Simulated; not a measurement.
Recipe of this trial structure of Cs2VFeC6N6: cyanide-bridged rock-salt net of two metals, 2 guest cations a cell (Fm-3m, No. 225). Lengths were set from tabulated atomic sizes, so they are only a guess.

```cif
data_structure
_symmetry_space_group_name_H-M 'Fm-3m'
_symmetry_Int_Tables_number 225
_cell_length_a 10.2340
_cell_length_b 10.2340
_cell_length_c 10.2340
_cell_angle_alpha 90.000
_cell_angle_beta 90.000
_cell_angle_gamma 90.000
_cell_volume 1071.86
loop_
_atom_site_label
_atom_site_type_symbol
_atom_site_symmetry_multiplicity
_atom_site_Wyckoff_symbol
_atom_site_fract_x
_atom_site_fract_y
_atom_site_fract_z
_atom_site_occupancy
Cs1 Cs 8 c 0.25000 0.75000 0.75000 1
V1 V 4 a 0.00000 0.00000 0.00000 1
Fe1 Fe 4 b 0.50000 0.00000 0.00000 1
C1 C 24 e 0.18732 0.00000 0.00000 1
N1 N 24 e 0.30164 0.00000 0.00000 1
```

The calculation used DFT PBE, scalar-relativistic, plane waves, PAW. Cutoff 420 eV, Gaussian smearing, Γ-centred meshes. Cell and atoms relax first on a coarse mesh and then on a converged one. In between, the cell is made exact in the group found at 0.06 Å. The steps can't lower the symmetry of their start. Collinear spin, starting moments V 2.0; Fe 4.0 μB.

A guess keeps its type if space group and coordination stay and the shape of the cell changes little (axis ratios within about 15 %, angles within 6°); the volume may change.

Question: Will the relaxed cell still be of the starting type?

Answer: It keeps its type. The symmetry stays Fm-3m (No. 225). The volume per atom grows by 4.3 %, from 16.7 to 17.5 Å³. The shortest distance goes from 1.17 Å (C–N) to 1.18 Å (C–N). Counting neighbours within 15 % of an atom's shortest distance, the start has C 1, Cs 24, Fe 6, N 1, V 6 and the end C 1, Cs 24, Fe 6, N 1, V 6.

Energies over the elements count from the elements' standard structures at the same level (N₂ as a molecule), with no fitted energy shifts.

Question: At what energy does it end?

Answer: −0.111 eV/atom. Whether it is stable depends on the other phases of the system, which aren't compared here.

The last run used collinear spin, a 6×6×6 mesh for its 16-atom cell and Gaussian smearing of 0.02 eV. The reference form of C is held partly by dispersion forces, which this level lacks. The magnetic state reached may not be the lowest. Symmetry constrained the relaxation, so the result can be a saddle point.

Wall time of the runs with 16 atoms in the input, where recorded: PBE single point, 39 s; PBE cell relaxation (2 runs), 2.2 to 3 min each. They ran on one thread of Intel Xeon at 2.6 GHz (Ice Lake). Launch command: `dft run input.yaml --threads 1 --pin off --max-ram 2560MiB --backend cpu --events-out ev --progress --plain --runs-dir out`. The times give a sense of scale, and aren't a controlled comparison. The hosts were shared, and the program was a development build.
